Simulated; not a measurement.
## Cs3Ni: from a trial structure to a relaxed crystal

Level of theory: DFT PBE, scalar-relativistic, plane waves, PAW. Cutoff 420 eV, Γ-centred k mesh, Gaussian smearing, no spin polarisation in the final step.

Cs3Ni was placed on the A15 structure type (Pm-3n, No. 223), with Ni in place of Si, Cs in place of Cr, at a guessed volume.

```xyz
8
Lattice="6.7153 0.0000 0.0000 0.0000 6.7153 0.0000 0.0000 0.0000 6.7153" Properties=species:S:1:pos:R:3 pbc="T T T"
Cs    0.0000    3.3577    1.6788
Cs    0.0000    3.3577    5.0365
Cs    1.6788    0.0000    3.3577
Cs    5.0365    0.0000    3.3577
Cs    3.3577    5.0365    0.0000
Cs    3.3577    1.6788    0.0000
Ni    0.0000    0.0000    0.0000
Ni    3.3577    3.3577    3.3577
```

Cell and atoms relax at zero pressure; the relaxation can't lower the symmetry of the start.

The zero of energy is the elements' standard structures at the same level; no fitted shifts are applied.

**Question.** Describe the relaxed structure.

**Answer.** It keeps Pm-3n (No. 223). The result has the A15 structure. Conventional cell: a = 7.623 Å. Cs has 2 Cs at 3.81 Å, 4 Ni at 4.26 Å and 8 Cs at 4.67 Å; around Ni lie 12 Cs at 4.26 Å.

```
Cs Ni
1.0
     7.62256    0.00000    0.00000
     0.00000    7.62256    0.00000
     0.00000    0.00000    7.62256
Cs Ni
6 2
Direct
  0.00000 0.50000 0.25000
  0.00000 0.50000 0.75000
  0.25000 0.00000 0.50000
  0.75000 0.00000 0.50000
  0.50000 0.75000 0.00000
  0.50000 0.25000 0.00000
  0.00000 0.00000 0.00000
  0.50000 0.50000 0.50000
```

**Question.** What are its volume, energy, density and gap?

**Answer.** The volume per atom is 55.36 Å³, the density is 3.43 g/cm³ and the energy over the elements is 0.68 eV/atom. The gap on the 6×6×6 mesh is 0 eV (a metal).

The final run used a 6×6×6 mesh on its 8-atom cell and 0.10 eV smearing. For metals, differences of a few meV/atom aren't resolved. A structure relaxed within its symmetry needn't be a true minimum.

Cost: 3 runs of about 8.9 core-minutes in all, on Arm Neoverse V1 (shared hosts).